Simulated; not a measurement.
input.yaml

```yaml
crystal:
  lattice:
    - [3.8556030654, 0.0, 0.0]
    - [-1.9278015327, 3.3390502015, 0.0]
    - [0.0, 0.0, 2.3767076119]
  atoms:
    - { symbol: Co, position: [0.0, 0.0, 0.0], spin: 1.594 }
    - { symbol: Co, position: [0.3333333333, 0.6666666667, 0.5], spin: 1.614 }
    - { symbol: Co, position: [0.6666666667, 0.3333333333, 0.5], spin: 1.614 }
hamiltonian:
  xc: lda
  pseudopotentials:
    kind: paw
    paw:
      Co: "pseudopotentials/Co.paw"
basis:
  ecutwfc: 420
  fft_grid_basis: typed
kpoints:
  mp_grid: { grid: [12, 12, 17], shift: [0, 0, 0] }
magnetization:
  spin_polarized: true
scf:
  occupations: { method: fermi_dirac, width: 0.05 }
```

Terminal output

```
Warning: the record states the generating functional pbe (its physics header spells it `PBE`), which answers neither for hamiltonian.xc's functional nor for the lda family's — results may be inconsistent (PPs are generated against a specific XC)
Engine: dft, x86_64-unknown-linux-gnu
Pseudopotentials: kind: paw
Pseudopotential: Co, paw, valence charge 17, recommended cutoff 420 eV (normal) 
Functional definition: SPW92
  exchange = slater_x
  correlation = pw_c
Crystal: 3 atoms, lattice volume = 30.598 Å³
Basis set: ecut = 420 eV, 619 PW (Γ)
Bands: 34, of which v1, the nominal top of the filled ones, is band 26 counted from 1 (25 counted from 0)
Symmetry: 24 space group operations
Space group: P6/mmm (ITA 191), of the structure as read, at distance tolerance 3.1e-5 Å
Magnetic group: BNS 191.233 (UNI 1463), of the structure as read, at distance tolerance 3.1e-5 Å
k-points: 171 of 2448
Non-local potential: Co, projectors of the file, l = 0: 3, l = 1: 2, l = 2: 3, l = 3: 1
PAW form: soft (Blöchl's): semilocal exchange-correlation on the pseudo side does not see the compensation charge
PAW frozen core: Co, regenerated for the run's functional, and the local potential with it (the file was generated under x = pbe(κ = 0.804, μ = 0.2195149727645171), c = pbe(β = 0.06672455060314922))
PAW one-centre angular grid: Co, 590 points (default); XC on 64 Gauss nodes
Initial density: superposition of atomic densities (chi_scale 0.1, normalization cell)
Starting moments: Σ|m| = 4.822 μB on 3 of 3 sites
Initial wavefunctions: pseudopotential atomic-orbital guess
Functional: x = slater, c = lda
SCF iter   1: F=—  HF=-15186.936361 eV  |F-HF|=—  |Δ(HF+E_count)|=         —  Δρ=1.12e-1 (↑5.94e-2 ↓1.12e-1)  dr2=4.78e0  dr2_m=2.69e-1  M=4.570 μB ∫|m|=4.670 μB  β_m=0.30  ethr=3.10e-3  ⟨swp⟩=5.5  Hψ=39797  notcnv=0  defer=16
Mixer restart at iter 1: flushing history
SCF iter   2: F=—  HF=-15185.425769 eV  |F-HF|=—  |Δ(HF+E_count)|=    1.51e0  Δρ=5.67e-2 (↑2.38e-2 ↓5.67e-2)  dr2=3.19e-1  dr2_m=4.27e-1  M=4.855 μB ∫|m|=4.997 μB  β_m=0.36  ethr=3.10e-3  ⟨swp⟩=2.4  Hψ=21870  notcnv=0  defer=432
SCF iter   3: F=—  HF=-15186.574215 eV  |F-HF|=—  |Δ(HF+E_count)|=    1.15e0  Δρ=3.26e-2 (↑3.26e-2 ↓1.91e-2)  dr2=3.19e-2  dr2_m=1.78e-1  M=4.858 μB ∫|m|=5.046 μB  β_m=0.60  ethr=6.25e-4  ⟨swp⟩=2.1  Hψ=15803  notcnv=0  defer=434
SCF iter   4: F=—  HF=-15187.708833 eV  |F-HF|=—  |Δ(HF+E_count)|=    1.13e0  Δρ=2.72e-2 (↑2.72e-2 ↓5.99e-3)  dr2=1.82e-1  dr2_m=3.35e-2  M=4.788 μB ∫|m|=5.019 μB  β_m=0.80  ethr=6.26e-5  ⟨swp⟩=2.4  Hψ=23317  notcnv=0  defer=442
SCF iter   5: F=—  HF=-15188.013430 eV  |F-HF|=—  |Δ(HF+E_count)|=   3.05e-1  Δρ=3.40e-2 (↑1.95e-2 ↓3.40e-2)  dr2=6.06e-1  dr2_m=2.59e-2  M=4.705 μB ∫|m|=4.953 μB  β_m=0.50  ethr=6.26e-5  ⟨swp⟩=3.0  Hψ=25477  notcnv=0  defer=436  recentre
SCF iter   6: F=—  HF=-15187.986379 eV  |F-HF|=—  |Δ(HF+E_count)|=   2.71e-2  Δρ=4.25e-3 (↑4.25e-3 ↓2.83e-3)  dr2=1.72e-3  dr2_m=3.07e-3  M=4.699 μB ∫|m|=4.951 μB  β_m=0.72  ethr=6.26e-5  ⟨swp⟩=3.0  Hψ=25813  notcnv=0  defer=424
SCF iter   7: F=—  HF=-15187.996220 eV  |F-HF|=—  |Δ(HF+E_count)|=   9.84e-3  Δρ=2.85e-3 (↑2.85e-3 ↓1.30e-3)  dr2=2.71e-3  dr2_m=1.74e-4  M=4.676 μB ∫|m|=4.939 μB  β_m=0.72  ethr=3.38e-6  ⟨swp⟩=2.0  Hψ=23383  notcnv=0  defer=425
SCF iter   8: F=—  HF=-15187.997724 eV  |F-HF|=—  |Δ(HF+E_count)|=   1.50e-3  Δρ=5.18e-4 (↑5.18e-4 ↓1.86e-4)  dr2=4.87e-5  dr2_m=1.52e-5  M=4.684 μB ∫|m|=4.945 μB  β_m=0.86  ethr=3.38e-6  ⟨swp⟩=2.0  Hψ=17132  notcnv=0  defer=424
SCF iter   9: F=—  HF=-15187.997768 eV  |F-HF|=—  |Δ(HF+E_count)|=   4.46e-5  Δρ=1.67e-4 (↑8.83e-5 ↓1.67e-4)  dr2=5.26e-6  dr2_m=2.75e-6  M=4.684 μB ∫|m|=4.946 μB  β_m=0.76  ethr=9.56e-8  ⟨swp⟩=2.0  Hψ=20402  notcnv=0  defer=424
SCF iter  10: F=—  HF=-15187.997767 eV  |F-HF|=—  |Δ(HF+E_count)|=   1.18e-6  Δρ=8.56e-5 (↑4.99e-5 ↓8.56e-5)  dr2=3.16e-6  dr2_m=1.22e-7  M=4.685 μB ∫|m|=4.946 μB  β_m=0.88  ethr=1.03e-8  ⟨swp⟩=2.0  Hψ=15808  notcnv=0  defer=424
SCF iter  11: F=—  HF=-15187.997767 eV  |F-HF|=—  |Δ(HF+E_count)|=   3.48e-7  Δρ=1.52e-5 (↑4.34e-6 ↓1.52e-5)  dr2=7.70e-8  dr2_m=1.23e-8  M=4.684 μB ∫|m|=4.946 μB  β_m=0.94  ethr=6.20e-9  ⟨swp⟩=2.0  Hψ=15576  notcnv=0  defer=424
SCF iter  12: F=-15187.997767 eV  HF=-15187.997767 eV  |F-HF|=3.32e-8  |Δ(HF+E_count)|=   2.06e-8  Δρ=9.41e-6 (↑2.67e-6 ↓9.41e-6)  dr2=3.82e-8  dr2_m=3.48e-9  M=4.684 μB ∫|m|=4.946 μB  ethr=1.51e-10  ⟨swp⟩=1.0  Hψ=29772  notcnv=0
SCF 1 converged in 12 iterations: F = -15187.997767 eV  dr2 = 3.82e-8
SCF converged after 12 iterations
Magnetization: 4.6844 μB (27.8422 up, 23.1578 down)
Absolute magnetization: 4.9467 μB (∫|ρ↑−ρ↓|, with the PAW one-centre terms)
Spin contamination: 0.0476 ħ² per cell (⟨S²⟩ above its minimum at these occupations)
Per-site moments (μB) at R_I (Å): [(1.5770323958911519, 0.9803918899087501), (1.6028523272745894, 0.9182388054187639), (1.6028523272745892, 0.9182388054187639)]
Free energy (F): -15187.997767 eV
Harris-Foulkes:  -15187.997767 eV  (|F-HF|=3.32e-8)
Internal energy: -15187.976250 eV  (E = F + TS)
E sigma→0 (E₀):  -15187.987009 eV
Entropy (-TS):   -0.021517 eV (-7.172 meV/atom)
Fermi energy:    19.782153 eV
--- Per-component energies (eV) ---
  E_band       = -672.960432
  E_kinetic    = 1368.250139
  E_local      = -8274.445195  (includes V_loc(G=0)·N_el)
  E_nonlocal   = 1379.569720
  E_hartree    = 3470.237197
  E_xc         = -474.932725
  E_vxc        = -616.595272  (∫ρ·V_xc dr)
  E_paw        = -4358.910749  (= ΣΔE_a)
  E_vpaw       = -1470.207538  (= ΣTr[D̂ρ^β])
  E_aug_tail   = 0.000139  (compensation charges beyond the density's cutoff)
  E_ewald      = -8298.999529
  E_core_change = 1.254752  (= ΣΔE_core)
  E_smearing   = -0.021517  (= −TS)
  E_closure    = -0.000000  (closes the sum)
  Σ components = -15187.997767   (vs F -15187.997767, Δ=0.00e0)
```

Time and hardware: the run behind this (3 atoms in its input) took 16 s on 2 threads (processor not recorded). The program was a development build.
